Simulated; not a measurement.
Two states of CrCdF$_{6}$

```yaml
crystal:
  lattice:
    - [2.57710, 4.39933, -0.04467]
    - [-2.57590, 4.39864, -0.07948]
    - [0.03136, -2.99808, 4.70913]
  atoms:
    - { symbol: Cd, position: [0.51975, 0.44786, 0.45493] }
    - { symbol: F, position: [0.03485, 0.00165, 0.99940] }
    - { symbol: F, position: [0.23656, 0.59491, 0.77044] }
    - { symbol: F, position: [0.91705, 0.23206, 0.75768] }
    - { symbol: F, position: [0.61954, 0.91769, 0.79549] }
    - { symbol: F, position: [0.80375, 0.36564, 0.24544] }
    - { symbol: Cr, position: [0.04273, 0.71612, 0.16239] }
    - { symbol: F, position: [0.34341, 0.12704, 0.22634] }
```

Level: PBE, with U_eff = 6.44 eV on Cr d (atomic projectors); 420 eV; 4×4×4 (shifted by 0, 0.5, 0.5 steps) mesh; fermi-dirac occupations (width 0.1 eV); the program, fixed geometry.

State A: F2 up, F3 up, Cr7 up (collinear spin). State B: F2 down, F3 down, Cr7 up (collinear spin).

Question: Which state is lower, and how do they differ?

Answer: State B is lower by 18.0 meV an atom at zero smearing; in free energy at this smearing B lies -17.4 meV an atom from A.

```json
{"state": "A", "free energy (meV/atom)": "17.4", "largest moment in a small sphere (μB)": "3.23", "net moment (μB/cell)": "5.96", "gap on mesh (eV)": "0.52", "pressure (GPa)": "18.9", "largest force (eV/Å)": "7.35"}
{"state": "B", "free energy (meV/atom)": "0.0", "largest moment in a small sphere (μB)": "3.28", "net moment (μB/cell)": "2.02", "gap on mesh (eV)": "0.52", "pressure (GPa)": "18.7", "largest force (eV/Å)": "7.22"}
```

Origin: a cell with a point defect, so it need not be a known compound. Caveats: an odd or shifted mesh can miss the band edges, so this level's true gap may be smaller; atoms or cell far from equilibrium.

Run times: of two timed runs behind this (inputs of 8 atoms), the shorter took 3.1 min of wall time and the longer 3.2 min, on one thread (processor not recorded). The program was a development build.
